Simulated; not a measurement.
# YbSn (101): surface energy and levels, part 2 of 3

This session takes YbSn and sets out to relax the bulk, then cut the (101) surface, relax it and get its surface energy and levels.

DFT PBE, scalar-relativistic, plane waves, PAW. The steps go on from the part before.

**7. Single point on the unrelaxed (101) slab**

The cell repeats along c, and a dipole correction in the vacuum removes the field between the copies.

input.yaml

```yaml
crystal:
  lattice:
    - [3.475811175, 0.0, 0.0]
    - [0.0, 5.6673890986, 0.0]
    - [0.0, 0.0, 23.2361068888]
  atoms:
    - { symbol: Yb, position: [0.0, 0.3761372018, 0.3227735195] }
    - { symbol: Sn, position: [0.5, 0.8761372018, 0.3227735195] }
    - { symbol: Yb, position: [0.0, 0.7522744037, 0.4409245065] }
    - { symbol: Sn, position: [0.5, 0.2522744037, 0.4409245065] }
    - { symbol: Yb, position: [0.0, 0.1284116055, 0.5590754935] }
    - { symbol: Sn, position: [0.5, 0.6284116055, 0.5590754935] }
    - { symbol: Yb, position: [0.0, 0.5045488074, 0.6772264805] }
    - { symbol: Sn, position: [0.5, 0.0045488074, 0.6772264805] }
basis:
  ecutwfc: 420
kpoints:
  mp_grid: { grid: [10, 6, 1] }
hamiltonian:
  xc: pbe
scf:
  occupations: { method: gaussian, width: 0.1 }
output:
  forces: true
  eigenvalues: true
  write_density: true
  write_potential: true
  elf: true
  volumetric_format: npy
efield:
  axis: 3
  dipole_correction: true
  ramp_width: 0.04
```

The run is started by

```console
$ dft run input.yaml --threads 2 --pin off --max-ram 5632MiB --backend cpu --events-out ev --progress --plain --runs-dir out
```

What it wrote:

```text
Warning: RAYON_NUM_THREADS=2 ignored (pool sized by the plan → 2); use --threads N
Engine: dft, x86_64-unknown-linux-gnu
Pseudopotentials: kind: paw
Pseudopotential: Yb, paw, valence charge 24, recommended cutoff 420 eV (normal), Yb.paw
Pseudopotential: Sn, paw, valence charge 14, recommended cutoff 420 eV (normal), Sn.paw
Functional definition: PBE
  parameter kappa = 0.804
  parameter beta = 0.06672455060314922
  exchange = pbe_x(kappa = kappa, mu = beta*pi^2/3)
  correlation = pbe_c(beta = beta)
Crystal: 8 atoms, lattice volume = 457.723 Å³
Basis set: ecut = 420 eV, 8925 PW (Γ), exchange–correlation on 48×80×320 points (8 copies of the dense FFT grid, shifted against one another)
Bands: 92, of which v1, the nominal top of the filled ones, is band 76 counted from 1 (75 counted from 0)
Symmetry: 2 space group operations
k-points: 24 of 60 (time reversal used)
Non-local potential: Yb, projectors of the file, l = 0: 3, l = 1: 2, l = 2: 2, l = 3: 3
Non-local potential: Sn, projectors of the file, l = 0: 2, l = 1: 2, l = 2: 2, l = 3: 2
PAW form: soft (Blöchl's): semilocal exchange-correlation on the pseudo side does not see the compensation charge
PAW one-centre angular grid: Yb, 590 points (default); XC on 64 Gauss nodes
PAW one-centre angular grid: Sn, 590 points (default); XC on 64 Gauss nodes
Initial density: superposition of atomic densities (neutral atoms: chi_scale 0, normalization atom), corrected by the library's trained network
Initial wavefunctions: pseudopotential atomic-orbital guess
Functional: x = pbe(κ = 0.804, μ = 0.2195149727645171), c = pbe(β = 0.06672455060314922)
SCF iter   1: F=—  HF=-79280.343237 eV  |F-HF|=—  |Δ(HF+E_count)|=         —  Δρ=7.70e-3  dr2=2.82e-1  ethr=1.77e-3  p=0.000 e·Å  D=7.96e-14 V/Å  ΔV_dip=-0.00 eV  dr2_dipole=5.44e-9  V_vac-E_F(+/−)=3.77/3.77 eV  ⟨swp⟩=7.1  Hψ=9319  notcnv=0  defer=13
efield: sawtooth ramp at fractional position 0.9800 (placed from the atoms, in the widest stretch of the axis that holds none; the zero of the levels goes with the place), width 0.0400; the density the first Hamiltonian is built on has a dipole p = 0.000 e·Å; the dipole correction subtracts the counter field D = 7.96e-14 V/Å, which shifts the + side's vacuum level by -0.00 eV against the − side's; the planar-averaged density in the ramp window peaks in size at 1.7e-5 e/Å³
preconditioner: auto → LDOS  [metal: Δε(μ)=0.034 eV  Ē_g=12.971 eV  σ=0.100 eV  W_gap=0.19  n_scr=94 (ndim 8)  ℏωp=20.8 eV  f_vac=0.485  D(μ)=5.25/eV (n_scr^D=24)  β→1.0]
SCF iter   2: F=—  HF=-79280.461676 eV  |F-HF|=—  |Δ(HF+E_count)|=   1.18e-1  Δρ=2.99e-2  dr2=4.30e0  ethr=1.85e-4  p=-0.000 e·Å  D=-2.10e-5 V/Å  ΔV_dip=0.00 eV  dr2_dipole=6.19e-5  V_vac-E_F(+/−)=3.44/3.44 eV  ⟨swp⟩=3.0  Hψ=4656  notcnv=0  defer=214  recentre
SCF iter   3: F=—  HF=-79280.332377 eV  |F-HF|=—  |Δ(HF+E_count)|=   1.29e-1  Δρ=6.58e-3  dr2=2.08e-1  ethr=1.85e-4  p=-0.000 e·Å  D=-7.58e-7 V/Å  ΔV_dip=0.00 eV  dr2_dipole=2.25e-9  V_vac-E_F(+/−)=3.74/3.74 eV  ⟨swp⟩=2.4  Hψ=4010  notcnv=0  defer=214
SCF iter   4: F=—  HF=-79280.314961 eV  |F-HF|=—  |Δ(HF+E_count)|=   1.74e-2  Δρ=4.35e-3  dr2=9.54e-2  ethr=1.37e-4  p=-0.000 e·Å  D=-1.30e-6 V/Å  ΔV_dip=0.00 eV  dr2_dipole=6.45e-7  V_vac-E_F(+/−)=3.71/3.71 eV  ⟨swp⟩=1.0  Hψ=2544  notcnv=0  defer=52
SCF iter   5: F=—  HF=-79280.307023 eV  |F-HF|=—  |Δ(HF+E_count)|=   7.94e-3  Δρ=2.80e-3  dr2=5.23e-2  ethr=6.28e-5  p=-0.000 e·Å  D=-2.23e-6 V/Å  ΔV_dip=0.00 eV  dr2_dipole=3.67e-7  V_vac-E_F(+/−)=3.66/3.66 eV  ⟨swp⟩=1.0  Hψ=1994  notcnv=0  defer=52
SCF iter   6: F=—  HF=-79280.304748 eV  |F-HF|=—  |Δ(HF+E_count)|=   2.28e-3  Δρ=1.21e-3  dr2=1.10e-2  ethr=3.44e-5  p=-0.000 e·Å  D=-2.11e-6 V/Å  ΔV_dip=0.00 eV  dr2_dipole=1.04e-6  V_vac-E_F(+/−)=3.66/3.66 eV  ⟨swp⟩=2.0  Hψ=2037  notcnv=0  defer=52
SCF iter   7: F=—  HF=-79280.304921 eV  |F-HF|=—  |Δ(HF+E_count)|=   1.72e-4  Δρ=1.43e-3  dr2=8.86e-3  ethr=7.24e-6  p=0.000 e·Å  D=2.07e-7 V/Å  ΔV_dip=-0.00 eV  dr2_dipole=1.44e-8  V_vac-E_F(+/−)=3.63/3.63 eV  ⟨swp⟩=2.0  Hψ=3513  notcnv=0  defer=52
SCF iter   8: F=—  HF=-79280.304263 eV  |F-HF|=—  |Δ(HF+E_count)|=   6.58e-4  Δρ=6.57e-4  dr2=1.86e-3  ethr=5.83e-6  p=0.000 e·Å  D=9.41e-7 V/Å  ΔV_dip=-0.00 eV  dr2_dipole=2.46e-7  V_vac-E_F(+/−)=3.64/3.64 eV  ⟨swp⟩=1.2  Hψ=2004  notcnv=0  defer=52
SCF iter   9: F=—  HF=-79280.304125 eV  |F-HF|=—  |Δ(HF+E_count)|=   1.38e-4  Δρ=1.86e-4  dr2=1.36e-4  ethr=1.22e-6  p=0.000 e·Å  D=1.03e-6 V/Å  ΔV_dip=-0.00 eV  dr2_dipole=5.81e-8  V_vac-E_F(+/−)=3.64/3.64 eV  ⟨swp⟩=1.4  Hψ=2013  notcnv=0  defer=52
SCF iter  10: F=—  HF=-79280.304113 eV  |F-HF|=—  |Δ(HF+E_count)|=   1.16e-5  Δρ=7.39e-5  dr2=2.86e-5  ethr=8.94e-8  p=0.000 e·Å  D=1.17e-6 V/Å  ΔV_dip=-0.00 eV  dr2_dipole=2.02e-7  V_vac-E_F(+/−)=3.64/3.65 eV  ⟨swp⟩=2.0  Hψ=3375  notcnv=0  defer=52
SCF iter  11: F=—  HF=-79280.304092 eV  |F-HF|=—  |Δ(HF+E_count)|=   2.15e-5  Δρ=7.97e-5  dr2=3.45e-5  ethr=1.88e-8  p=0.000 e·Å  D=4.43e-7 V/Å  ΔV_dip=-0.00 eV  dr2_dipole=3.14e-7  V_vac-E_F(+/−)=3.65/3.65 eV  ⟨swp⟩=2.4  Hψ=3319  notcnv=0  defer=52
SCF iter  12: F=—  HF=-79280.304091 eV  |F-HF|=—  |Δ(HF+E_count)|=   4.82e-7  Δρ=5.95e-5  dr2=2.11e-5  ethr=1.88e-8  p=0.000 e·Å  D=9.46e-7 V/Å  ΔV_dip=-0.00 eV  dr2_dipole=1.18e-6  V_vac-E_F(+/−)=3.64/3.64 eV  ⟨swp⟩=1.0  Hψ=1994  notcnv=0  defer=52
SCF iter  13: F=—  HF=-79280.304090 eV  |F-HF|=—  |Δ(HF+E_count)|=   1.02e-6  Δρ=2.51e-5  dr2=3.56e-6  ethr=1.39e-8  p=0.000 e·Å  D=3.98e-7 V/Å  ΔV_dip=-0.00 eV  dr2_dipole=1.59e-8  V_vac-E_F(+/−)=3.64/3.64 eV  ⟨swp⟩=1.0  Hψ=1994  notcnv=0  defer=52
SCF iter  14: F=—  HF=-79280.304090 eV  |F-HF|=—  |Δ(HF+E_count)|=   1.09e-7  Δρ=1.68e-5  dr2=1.83e-6  ethr=2.34e-9  p=0.000 e·Å  D=2.56e-7 V/Å  ΔV_dip=-0.00 eV  dr2_dipole=5.99e-8  V_vac-E_F(+/−)=3.64/3.64 eV  ⟨swp⟩=2.0  Hψ=2719  notcnv=0  defer=52
SCF iter  15: F=—  HF=-79280.304090 eV  |F-HF|=—  |Δ(HF+E_count)|=   4.17e-8  Δρ=8.11e-6  dr2=3.86e-7  ethr=1.21e-9  p=0.000 e·Å  D=2.20e-7 V/Å  ΔV_dip=-0.00 eV  dr2_dipole=8.74e-9  V_vac-E_F(+/−)=3.64/3.64 eV  ⟨swp⟩=1.1  Hψ=1996  notcnv=0  defer=52
SCF iter  16: F=-79280.304090 eV  HF=-79280.304090 eV  |F-HF|=1.18e-7  |Δ(HF+E_count)|=   2.68e-9  Δρ=4.09e-6  dr2=9.27e-8  ethr=6.58e-11  p=0.000 e·Å  D=8.88e-8 V/Å  ΔV_dip=-0.00 eV  dr2_dipole=1.51e-9  V_vac-E_F(+/−)=3.64/3.64 eV  ⟨swp⟩=16.9  Hψ=20543  notcnv=0
SCF 1 converged in 16 iterations: F = -79280.304090 eV  dr2 = 9.27e-8
WARN: The output density's exchange-correlation potential varies sharply where the density is thin. Do not read a vacuum level from v_tot or v_xc, or from such a field of the output density. On a cell that repeats whose density bears no net charge and no dipole along the vacuum's axis use v_es (v_loc + v_h of the components); under efield.dipole_correction with no amplitude use v_es + v_field, which holds any external_charges[].barrier, or the levels of the report's work_function block, which leave it out; under a non-zero efield.amplitude the vacuum is tilted and has no level; on a cell that repeats and bears such a dipole with no correction it is tilted too, and efield.dipole_correction with no amplitude gives each side of its ramp a level where efield: is served; in a cell that repeats whose density bears a net charge (total_charge, or a fill off its count) it is curved and has none; of a slab under crystal.periodic whose density bears no net charge use v_es, which has a level on each side, short of where the two are joined; of another it falls or rises all the way out and has none; of a slab beside external_charges read slab_vacuum_level instead, which it has where they leave it neutral. The grid or the basis barely resolves most such structure, and the values can differ between equally converged runs; as a rule a tighter scf.convergence.dr2_threshold does not remove it. Where the density itself ripples (under the LDA too) a higher basis.ecutwfc lessens it. The files hold the spikes' plane waves up to the density's cutoff. Files: v_tot_of_output_density and the like, and their columns of v_z.tsv (output.write_potential); v_xc_of_output_density and the like, and their columns of v_comp_z.tsv (output.write_potential_components). Measured: with its Gaussian average of σ = 0.25 Å subtracted twice, the exchange-correlation potential is over 0.1 eV at 2164 of the grid points where the equally averaged density (valence and model cores) is under 1e-3 e/Å³, and 1.14 eV at the most among them, at an averaged density of 1.6e-7 e/Å³. See output.write_potential in the manual, Limitations
SCF converged after 16 iterations
Free energy (F): -79280.304090 eV
Harris-Foulkes:  -79280.304090 eV  (|F-HF|=1.18e-7)
Internal energy: -79280.271584 eV  (E = F + TS)
E sigma→0 (E₀):  -79280.287837 eV
Entropy (-TS):   -0.032506 eV (-4.063 meV/atom)
Fermi energy:    4.114498 eV
Dipole field:    D = 0.000035 V/Å  (p = 0.000088 e·Å, saw-weighted, corrected)
Work function:   Φ+ = 3.6439 eV   Φ− = 3.6447 eV
Levels:          The Fermi level and band energies are counted from a zero that moves with the ramp; work functions are not
--- Per-component energies (eV) ---
  E_band       = -1302.990239
  E_kinetic    = 2169.803650
  E_local      = -146694.920622  (includes V_loc(G=0)·N_el)
  E_nonlocal   = 2066.033629
  E_hartree    = 71655.075704
  E_xc         = -2184.713486
  E_vxc        = -1199.665138  (∫ρ·V_xc dr)
  E_paw        = -45961.229863  (= ΣΔE_a)
  E_vpaw       = -954.400583  (= ΣTr[D̂ρ^β])
  E_aug_tail   = 0.000010  (compensation charges beyond the density's cutoff)
  E_efield     = 0.000000  (sawtooth field / dipole correction)
  E_vefield    = 0.000000  (∫n·V_field dr)
  E_ewald      = 39669.679395
  E_smearing   = -0.032506  (= −TS)
  E_closure    = -0.000000  (closes the sum)
  Σ components = -79280.304090   (vs F -79280.304090, Δ=0.00e0)
--- Forces (eV/Å), atoms counted from 1 ---
  atom   1  Yb     0.00000000    -0.15085610     0.00583834
  atom   2  Sn     0.00000000     0.19117595    -0.13064173
  atom   3  Yb     0.00000000    -0.06075730     0.17262962
  atom   4  Sn     0.00000000    -0.00595555     0.05865844
  atom   5  Yb     0.00000000     0.06075001    -0.17263734
  atom   6  Sn     0.00000000     0.00595900    -0.05866127
  atom   7  Yb     0.00000000     0.15086157    -0.00582275
  atom   8  Sn     0.00000000    -0.19117611     0.13063839
  max |Σ_I F_I| component: 1.73e-6 eV/Å
--- Band table (eV; the first three rows and the last of 24) ---
  k-point 0: bands = ["-47.4730", "-47.4730", "-47.3679", "-47.3610", "-19.9854", "-19.9603", "-19.8707", "-19.8483", "-19.7894", "-19.7248", "-19.7172", "-19.7096", "-19.7095", "-19.6638", "-19.5914", "-19.5748", "-17.0130", "-16.9810", "-16.9532", "-16.9362", "-16.9124", "-16.8907", "-16.8831", "-16.8823", "-16.8820", "-16.8531", "-16.8022", "-16.8004", "-16.7444", "-16.7444", "-16.6949", "-16.6949", "-16.6943", "-16.6939", "-16.6720", "-16.6716", "-4.9698", "-4.2366", "-3.3731", "-2.8999", "1.4158", "1.7285", "1.7410", "2.2904", "2.6216", "2.8683", "3.2648", "3.6702", "3.7049", "3.7085", "3.7130", "3.7142", "3.7255", "3.7312", "3.7373", "3.7416", "3.7505", "3.7508", "3.7578", "3.7581", "3.7719", "3.7753", "3.7831", "3.7873", "3.7954", "3.7996", "3.8065", "3.8104", "3.8186", "3.8221", "3.8232", "3.8345", "3.8386", "3.8586", "3.8594", "4.4031", "4.4162", "4.8377", "5.1563", "5.3891", "5.4574", "6.2079", "6.3471", "7.2803", "7.3112", "7.6531", "7.7455", "7.8016", "7.9700", "8.2797", "8.3431", "8.4280"]
  k-point 1: bands = ["-47.4730", "-47.4730", "-47.3679", "-47.3610", "-19.9871", "-19.9604", "-19.8719", "-19.8507", "-19.7910", "-19.7313", "-19.7127", "-19.7101", "-19.7100", "-19.6640", "-19.5919", "-19.5755", "-17.0129", "-16.9811", "-16.9524", "-16.9362", "-16.9092", "-16.8895", "-16.8826", "-16.8813", "-16.8808", "-16.8536", "-16.8019", "-16.8000", "-16.7442", "-16.7442", "-16.6941", "-16.6941", "-16.6926", "-16.6922", "-16.6717", "-16.6713", "-4.8382", "-4.1293", "-3.3287", "-2.8990", "0.6696", "1.0086", "1.6576", "2.3841", "2.7107", "3.0664", "3.3271", "3.6689", "3.7000", "3.7083", "3.7143", "3.7171", "3.7208", "3.7340", "3.7440", "3.7487", "3.7489", "3.7511", "3.7524", "3.7620", "3.7746", "3.7759", "3.7851", "3.7911", "3.7972", "3.8062", "3.8085", "3.8221", "3.8236", "3.8243", "3.8340", "3.8388", "3.8577", "3.8887", "3.9064", "4.2675", "4.6795", "4.8287", "5.1726", "5.4770", "5.7705", "6.2421", "6.7001", "6.9018", "7.2437", "7.4788", "7.5731", "7.7567", "7.8977", "7.9946", "8.2361", "8.4397"]
  k-point 2: bands = ["-47.4730", "-47.4730", "-47.3678", "-47.3611", "-19.9903", "-19.9609", "-19.8741", "-19.8557", "-19.7940", "-19.7398", "-19.7111", "-19.7109", "-19.7085", "-19.6646", "-19.5929", "-19.5770", "-17.0127", "-16.9811", "-16.9507", "-16.9361", "-16.9024", "-16.8875", "-16.8815", "-16.8796", "-16.8782", "-16.8546", "-16.8014", "-16.7994", "-16.7438", "-16.7438", "-16.6926", "-16.6926", "-16.6892", "-16.6889", "-16.6709", "-16.6705", "-4.4820", "-3.8966", "-3.3305", "-2.9027", "-0.1030", "0.4782", "0.8758", "1.8988", "2.6732", "3.0968", "3.5170", "3.6803", "3.6955", "3.7094", "3.7198", "3.7265", "3.7297", "3.7382", "3.7430", "3.7435", "3.7488", "3.7516", "3.7546", "3.7641", "3.7742", "3.7856", "3.7867", "3.7980", "3.8011", "3.8054", "3.8160", "3.8221", "3.8248", "3.8252", "3.8326", "3.8391", "3.8393", "3.8673", "3.9546", "4.6762", "5.0143", "5.1643", "5.2933", "5.6737", "5.9788", "6.2516", "6.5191", "6.9656", "7.1250", "7.2025", "7.4589", "7.6130", "7.9413", "8.0364", "8.3326", "8.6761"]
  k-point 23: bands = ["-47.4597", "-47.4596", "-47.3543", "-47.3479", "-20.0443", "-20.0441", "-19.9455", "-19.9318", "-19.9226", "-19.9097", "-19.8323", "-19.8106", "-19.7530", "-19.6970", "-19.6611", "-19.6293", "-16.9915", "-16.9698", "-16.9418", "-16.9202", "-16.9171", "-16.9087", "-16.8893", "-16.8878", "-16.8319", "-16.8307", "-16.7796", "-16.7792", "-16.7320", "-16.7320", "-16.7150", "-16.7140", "-16.6886", "-16.6882", "-16.6469", "-16.6469", "-2.6537", "-2.1711", "-1.6262", "-1.4115", "0.9871", "1.1319", "1.7124", "2.0757", "2.4376", "2.4734", "3.1624", "3.5129", "3.5506", "3.6012", "3.7048", "3.7145", "3.7244", "3.7294", "3.7335", "3.7345", "3.7475", "3.7483", "3.7518", "3.7523", "3.7602", "3.7854", "3.7933", "3.8070", "3.8084", "3.8123", "3.8124", "3.8280", "3.8359", "3.8391", "3.8412", "3.8443", "3.8529", "3.8639", "3.9577", "4.0818", "4.1264", "4.3237", "4.5924", "4.9500", "5.4343", "5.9345", "6.0240", "6.2543", "6.4582", "6.6701", "6.8519", "7.1234", "7.2097", "7.7323", "7.7463", "7.7998"]
```

Run time: 37 s. Hardware: 2 threads of AMD EPYC 9R45 (Zen 5), shared host; peak memory 1.2 GiB.

This gives work function 3.64 eV.

Density in a lattice plane of the grid's cell (edges 3.48 and 5.67 Å, at 0.323 of the third edge), which holds Yb and Sn.

Ten even steps from '0' (0.08 e/Å³) to '9' (34.72 e/Å³):
```
00000012100000
00000134310000
00000124210000
00000011100000
00000000000000
00000000000000
00000000000000
00000000000000
00000000000000
10000000000000
43100000000013
97200000000027
97200000000027
43100000000013
10000000000000
00000000000000
00000000000000
00000000000000
00000000000000
00000000000000
```
Columns run along the first of these edges and rows up along the second, over one cell in 14 and 20 even steps from the bottom left corner. Atoms in the plane (fractional): Yb at (0.00, 0.38), Sn at (0.50, 0.88).

ELF in the same plane.

Values, 12 rows by 8 columns:
```
0.37 0.37 0.31 0.08 0.00 0.08 0.31 0.37
0.38 0.37 0.31 0.08 0.00 0.08 0.31 0.37
0.37 0.43 0.37 0.30 0.23 0.30 0.37 0.43
0.17 0.28 0.48 0.49 0.46 0.49 0.48 0.28
0.14 0.11 0.16 0.45 0.61 0.45 0.16 0.11
0.70 0.59 0.22 0.13 0.30 0.13 0.22 0.59
0.72 0.80 0.49 0.09 0.12 0.09 0.49 0.80
0.73 0.79 0.48 0.09 0.13 0.09 0.48 0.79
0.71 0.58 0.21 0.15 0.35 0.15 0.21 0.58
0.14 0.11 0.17 0.49 0.64 0.49 0.17 0.11
0.15 0.26 0.48 0.49 0.45 0.49 0.48 0.26
0.33 0.41 0.36 0.31 0.23 0.31 0.36 0.41
```
Columns run along the first of these edges and rows up along the second, over one cell in 8 and 12 even steps from the bottom left corner. Atoms in the plane (fractional): Yb at (0.00, 0.38), Sn at (0.50, 0.88).

Both are smooth fields of the valence electrons: close to the nuclei they are not physical.

The highest ELF values outside the cores: 0.77 outside the outer layer, 1.8 Å from Sn; 0.77 beside Sn, off the lines to its neighbours, 1.7 Å from Sn.

(Part 2 of 3 ends here.)
